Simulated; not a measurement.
The computed numbers are results of PBE, scalar-relativistic (no spin polarisation) in a plane-wave PAW code at 420 eV, 10×10×10 k-mesh, Gaussian smearing of 0.05 eV; PAW files: the program's generated set soft_2.

A compound XAs has these computed properties.

```
Space group                                           : Pm-3m (No. 221)
Conventional cell                                     : a = 3.745 Å, b = 3.745 Å, c = 3.745 Å, α = 90.00°, β = 90.00°, γ = 90.00°
Volume                                                : 26.26 Å³/atom
Band gap                                              : zero (metallic)
Density of states at the Fermi level                  : 0.37 states/(eV·atom)
Bader charges                                         : X 1.45; As -1.45 e
f electrons (orthogonalised atomic orbitals)          : X 0.26
Formation energy from the elements (0 K, uncorrected) : -1.21 eV/atom
Bulk modulus (Birch–Murnaghan)                        : 66 GPa
Pressure derivative B0′                               : 4.0
```

Sites: X on 1a, As on 1b.

Task: Which element is X?
A. La
B. Ce
C. Pr
D. Cs

Result: A. X is La, so the compound is LaAs.

This is a trial structure; measured cells of the compound in the Crystallography Open Database are in space group Fm-3m (rock salt).

These numbers lack spin–orbit coupling. A displaced or strained copy of the relaxed cell lay 0.7 meV/atom lower, so on this mesh the structure isn't a minimum; in a metal a finer mesh can change so small a difference.

Cost: 9 of the runs behind this (PBE single point; inputs of 2 atoms) took 1.4 to 8.8 s of wall time each (median 1.6 s), on 2 threads of Arm Neoverse V2. Launch command: `dft run input.yaml --threads 2 --pin off --max-ram 2662MiB --backend cpu --events-out ev --progress --plain --runs-dir out`. The hosts were shared, and the program was a development build.
